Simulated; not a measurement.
Level of theory: DFT PBE, scalar-relativistic, plane waves, PAW, and for the lanthanide a 4f-in-core norm-conserving potential. Settings: cutoff 660 eV, Γ-centred meshes spaced at most about 0.3 Å⁻¹, and about 0.25 Å⁻¹ or finer for metals (2π included), Gaussian smearing. No spin polarisation.

All energies are static (0 K, no zero-point motion).

Two relaxed structures of SrPr₃Hg:

A.

```
CELL_PARAMETERS angstrom
5.99808 0.00000 0.00000
0.00000 5.99808 0.00000
0.00000 0.00000 5.99808
ATOMIC_POSITIONS crystal
Sr 0.00000 0.00000 0.00000
Pr 0.00000 0.50000 0.50000
Pr 0.50000 0.00000 0.50000
Pr 0.50000 0.50000 0.00000
Hg 0.50000 0.50000 0.50000
```

B.

```
CELL_PARAMETERS angstrom
5.92013 0.00000 0.00000
0.00000 5.92013 0.00000
0.00000 0.00000 5.92013
ATOMIC_POSITIONS crystal
Sr 0.50000 0.50000 0.50000
Pr 0.50000 0.50000 0.00000
Pr 0.50000 0.00000 0.50000
Pr 0.00000 0.50000 0.50000
Hg 0.00000 0.00000 0.00000
```

Problem. Which arrangement of the elements on these sites is preferred, and by what margin?

Solution. A is lower, by 0.84 eV/atom. The two share one framework of sites and differ in which element sits where. A has the antiperovskite type, space group Pm-3m (No. 221), 43.2 Å³/atom and no gap on its mesh; B has the antiperovskite type, space group Pm-3m (No. 221), 41.5 Å³/atom and no gap. Counting all near atoms (those within 1.25 times the shortest distance at each site; a plus sign parts nearer from farther groups), A has Sr 12+8, Pr 2, Hg 6 and B has Sr 6, Pr 2, Hg 12+8. The lower one is the more open, so pressure narrows the difference. Even the lower one lies +0.12 eV/atom against the reference forms of the elements (uncorrected), so neither is stable at this level. Both come from invented guesses.

These runs have no spin–orbit coupling, which can matter for Hg.

The lanthanide is trivalent by construction, without f bands, f moments or other valences.
